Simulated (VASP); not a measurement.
Set up this calculation in VASP 6.6.1, as the native input.

| Quantity | Value |
| --- | --- |
| Task | work function |
| Functional | LDA |
| Potentials or basis | VASP PAW LDA potentials, release 64 (Li_sv, O) |
| Cutoff | 520 eV |
| k mesh | 9 × 9 × 1 |
| Occupations | gaussian, width 0.03 eV |
| Spin | no spin polarisation |
| Dipole correction | yes |
| Further INCAR settings | ALGO = Normal; EDIFF = 1e-07 |

The structure of Li2O lies in POSCAR:

```
Li2O                                    
1.0
    3.1717981800      0.0000000000      0.0000000000
   -1.5858990900      2.7468577900      0.0000000000
    0.0000000000      0.0000000000     25.6538813400
  Li              O             
    10     5
Direct
     0.0000000000000000    0.0000000000000000    0.2728060035797621
     0.3333330000000032    0.6666669999999968    0.3225727152774571
     0.6666669999999968    0.3333330000000032    0.3732988109810482
     0.0000000000000000    1.0000000000000000    0.4239985157529605
     0.3333330000000032    0.6666669999999968    0.4746645159121429
     0.6666669999999968    0.3333330000000032    0.5253354840878570
     0.0000000000000000    0.0000000000000000    0.5760014842470393
     0.3333330000000032    0.6666669999999968    0.6267011890189588
     0.6666669999999968    0.3333330000000032    0.6774272847225430
     0.0000000000000000    0.0000000000000000    0.7271939964202380
     0.6666669999999968    0.3333330000000032    0.2969606970624299
     0.3333330000000032    0.6666669999999968    0.3986422103240468
     0.0000000000000000    0.0000000000000000    0.4999980999999991
     0.6666669999999968    0.3333330000000032    0.6013539896759514
     0.3333330000000032    0.6666669999999968    0.7030393029375701
```

The cell was built by a generator and needn't be a form met in nature.

These files were run (other wordings do the same):

INCAR

```
SYSTEM = Li2O
ALGO     = Normal         ! electronic algorithm
DIPOL    = 0.5 0.5 0.500
EDIFF    = 1E-7           ! SCF threshold, eV
ENCUT    = 520            ! plane-wave cutoff, eV
GGA      = CA             ! functional
IDIPOL   = 3            
ISIF     = 2              ! what is computed and relaxed
ISMEAR   = 0              ! smearing method
KPAR     = 4            
LASPH    = .True.         ! aspherical terms in the spheres
LCHARG   = .True.         ! write CHGCAR
LDIPOL   = .True.       
LREAL    = .False.        ! projectors in reciprocal space
LVACPOTAV= .True.       
LVHAR    = .True.       
LWAVE    = .False.        ! write WAVECAR
NELM     = 80             ! most SCF steps
PREC     = Accurate       ! precision mode
SIGMA    = 0.03           ! smearing width, eV
```

KPOINTS

```
k-points
0
Gamma
  9 9 1
  0 0 0
```

Potentials or basis: VASP PAW LDA potentials, release 64 (Li_sv, O).

The run is started by

```console
$ cat potpaw_LDA.64/Li_sv/POTCAR potpaw_LDA.64/O/POTCAR > POTCAR
$ mpirun -np 4 vasp_std > vasp.out
```

It gave:

The largest force is 0.005 eV/Å and the band gap on the k mesh is 3.12 eV, direct. The ionisation potential of the upper face is 4.22 eV.

Run time: 94 s on 4 MPI ranks on Intel(R) Xeon(R) Platinum 8488C (Sapphire Rapids), on a shared host, peak memory 0.28 GiB a rank.
